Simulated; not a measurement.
A relaxed cell of ZrSi$_{3}$ against its rivals

Atoms and cell were relaxed at zero pressure (5.5 % in volume from the start). The relaxed cell:

```
Zr Si
1.0
     3.98671    0.00000    0.00000
     0.00000    3.98671    0.00000
     0.00000    0.00000    3.98671
Zr Si
1 3
Cartesian
  0.0000 0.0000 0.0000
  0.0000 1.9934 1.9934
  1.9934 0.0000 1.9934
  1.9934 1.9934 0.0000
```

Space group Pm-3m (No. 221); conventional cell a = 3.987 Å, b = 3.987 Å, c = 3.987 Å, α = 90.00°, β = 90.00°, γ = 90.00°.

Computed with plane-wave PAW DFT: PBE, 420 eV cutoff, 9×9×9 Γ-centred mesh, fermi-dirac occupations of width 0.065 eV. Spin: none; no U, no spin-orbit coupling.

Q: What is its formation energy?

A: -0.132 eV an atom at 0 K against the elements' lowest computed crystals and the free molecules of gases, with no empirical correction.

Q: Does it lie on the convex hull?

A: Among the phases that we computed and relaxed alike, the lowest mixture with other formulas is 25 % Si + 75 % ZrSi2 (shares of atoms). The cell lies 366 meV an atom above it, so it would gain by splitting into them.

The start was: a known structure type with other elements put in, at an estimated volume. An invented cell need not be a known compound.

Caveats: differences under 20 meV an atom lie within the error of meshes and cutoff; the relaxation keeps the start's symmetry, so a distorted cell may lie lower.

Timing: the run behind this (4 atoms in its input) took 20 s of wall time on 2 threads of Arm Neoverse N1, with a peak memory of 0.36 GiB. Launch command: `dft run input.yaml --threads 2 --pin off --max-ram 3584MiB --backend cpu --events-out ev --progress --plain --runs-dir out`. The host was shared, so the time is rough. The program was a development build.
